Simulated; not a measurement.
All numbers below come from DFT PBE, scalar-relativistic, plane waves, PAW. Settings: cutoff 420 eV, Γ-centred meshes spaced at most about 0.3 Å⁻¹, and about 0.25 Å⁻¹ or finer for metals (2π included), Gaussian smearing. No spin polarisation in the final relaxations.

All energies are static (0 K, no zero-point motion). All come from trial cells, and lower structures may exist.

Task: Which of these relaxed structures of BeAu is the lowest in energy?
A.

Space group Fm-3m (No. 225). a = 4.855 Å, b = 4.855 Å, c = 4.855 Å, α = 90.00°, β = 90.00°, γ = 90.00°
```json
{"atom": "Be", "site": "4b", "symmetry": "m-3m", "x": "0.5000", "y": "0.0000", "z": "0.0000"}
{"atom": "Au", "site": "4a", "symmetry": "m-3m", "x": "0.0000", "y": "0.0000", "z": "0.0000"}
```

B.

Space group P4_2/mmc (No. 131). a = 2.745 Å, b = 2.745 Å, c = 8.005 Å, α = 90.00°, β = 90.00°, γ = 90.00°
| atom | site | symmetry | x | y | z |
| --- | --- | --- | --- | --- | --- |
| Be | 2e | -4m2 | 0.0000 | 0.0000 | 0.7500 |
| Au | 2c | mmm. | 0.5000 | 0.0000 | 0.5000 |

C.

Space group P-6m2 (No. 187). a = 3.347 Å, b = 3.347 Å, c = 2.924 Å, α = 90.00°, β = 90.00°, γ = 120.00°
```csv
atom,site,symmetry,x,y,z
Be,1e,-6m2,0.6667,0.3333,0.0000
Au,1b,-6m2,0.0000,0.0000,0.5000
```

D.

Space group F-43m (No. 216). a = 5.209 Å, b = 5.209 Å, c = 5.209 Å, α = 90.00°, β = 90.00°, γ = 90.00°
```csv
atom,site,symmetry,x,y,z
Be,4a,-43m,0.0000,0.0000,0.0000
Au,4d,-43m,0.2500,0.2500,0.7500
```

Result: C. It has the tungsten carbide type, space group P-6m2 (No. 187); the next, A, with the rock salt type, space group Fm-3m (No. 225), lies 144 meV/atom higher. Counting all near atoms (those within 1.25 times the shortest distance at each site; a plus sign parts nearer from farther groups), the lowest has Be 6+2, Au 6+2 and the next has Be 6, Au 6.

These runs have no spin–orbit coupling, which can matter for Au. Cells relaxed within their symmetry can be saddle points. The part of the Crystallography Open Database at hand lists BeAu in space group No. 198, which no cell shown has. Some candidate types were left out of the draw beforehand, so a known form may be missing.

Timing: 4 of the runs behind this (PBE cell relaxation; inputs of 2 to 4 atoms) needed 16 s to 1.7 min of wall time each, on one thread of Arm Neoverse V2. Launch command: `dft run input.yaml --threads 1 --pin off --max-ram 2560MiB --backend cpu --events-out ev --progress --plain --runs-dir out`. The hosts were shared, and the program was a development build.
